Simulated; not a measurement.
The calculation used DFT PBE, scalar-relativistic, plane waves, PAW. All cells share a 420 eV cutoff and Γ-centred k meshes spaced at most about 0.3 Å⁻¹ (about 0.25 or finer for metals, 2π included). No spin polarisation.

Temperature and zero-point effects are left out.

Question: Order these relaxed structures of Mg3ZnTe by energy, lowest first, with the energy over the lowest of them.
A.

```
Mg Zn Te
1.0
     5.51992    0.00000    0.00000
     0.00000    5.51992    0.00000
     0.00000    0.00000    5.51992
Mg Zn Te
3 1 1
Direct
  0.00000 0.50000 0.50000
  0.50000 0.00000 0.50000
  0.50000 0.50000 0.00000
  0.00000 0.00000 0.00000
  0.50000 0.50000 0.50000
```

B.

```
Mg Zn Te
1.0
     6.14089    0.00000    0.00000
    -3.07044    5.31816    0.00000
     0.00000    0.00000    5.63413
Mg Zn Te
3 1 1
Direct
  0.50000 0.00000 0.00000
  0.00000 0.50000 0.00000
  0.50000 0.50000 0.00000
  0.00000 0.00000 0.50000
  0.00000 0.00000 0.00000
```

C.

```
Mg Zn Te
1.0
     5.05366    0.00000    0.00000
     0.00000    5.05366    0.00000
     0.00000    0.00000    5.05366
Mg Zn Te
3 1 1
Direct
  0.50000 0.00000 0.00000
  0.00000 0.50000 0.00000
  0.00000 0.00000 0.50000
  0.00000 0.00000 0.00000
  0.50000 0.50000 0.50000
```

Answer: C (0 meV/atom), B (280 meV/atom), A (407 meV/atom). Forms: C antiperovskite type, Pm-3m; B P6/mmm; A antiperovskite type, Pm-3m. Counting Mg or Zn atoms around Te (for each partner element, those within 1.25 times its shortest distance or 1.15 times the sum of covalent radii, where it is the nearest in units of that sum or under 1.3; the shortest distance is added where it exceeds 1.18 times the sum of covalent radii): C has Te 12 from 3.6 Å; B has Te 8; A has Te 6. All come from invented guesses.

Spin–orbit coupling, which can matter for Te, is left out. Cells relaxed within their symmetry can be saddle points. Some types were kept out of the candidates beforehand, so the set may lack a known form.
